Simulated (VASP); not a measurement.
A run of VASP 6.6.1:

File POSCAR:

```
SrTe
1.0
    0.3103456624      3.8131774829      3.8131774829
    3.8131774829      0.3103456624      3.8131774829
    3.8131774829      3.8131774829      0.3103456624
Sr Te
1 1
Direct
    0.0082971760      0.0082971760      0.0082971760
    0.2417028240      0.2417028240      0.2417028240
```

Contents of INCAR.step1:

```
SYSTEM = SrTe
PREC = Accurate
ENCUT = 520
ISMEAR = 0
SIGMA = 0.01
LREAL = .FALSE.
LASPH = .TRUE.
NELM = 100
NBANDS = 15
GGA = PE
ALGO = Normal
EDIFF = 1E-4
LWAVE = .TRUE.
LCHARG = .FALSE.
```

INCAR.step2

```
SYSTEM = SrTe
PREC = Accurate
ENCUT = 520
EDIFF = 1E-6
ISMEAR = 0
SIGMA = 0.01
LREAL = .FALSE.
LASPH = .TRUE.
NELM = 100
ALGO = Normal
ISIF = 2
LWAVE = .FALSE.
LCHARG = .TRUE.
METAGGA = R2SCAN
LMIXTAU = .TRUE.
LELF = .TRUE.
LVHAR = .TRUE.
NBANDS = 15
ISTART = 1
```

Contents of KPOINTS:

```
Automatic mesh
0
G
  6 6 6
  0 0 0
```

Potentials or basis: VASP PAW PBE potentials, release 64 (Sr_sv, Te).

Launch:

```console
$ cat potpaw_PBE.64/Sr_sv/POTCAR potpaw_PBE.64/Te/POTCAR > POTCAR
$ cp INCAR.step1 INCAR
$ mpirun -np 1 vasp_std > vasp.out
$ cp INCAR.step2 INCAR
$ mpirun -np 1 vasp_std > vasp.out
```

Hardware: 1 thread of Intel(R) Xeon(R) Platinum 8488C (Sapphire Rapids) (shared host).

Task: Estimate the wall time of this run.

Result: Run time: 120 s on 1 thread of Intel(R) Xeon(R) Platinum 8488C (Sapphire Rapids) (shared host), peak memory 0.28 GiB. Counts: scf iterations 10, k points 32.
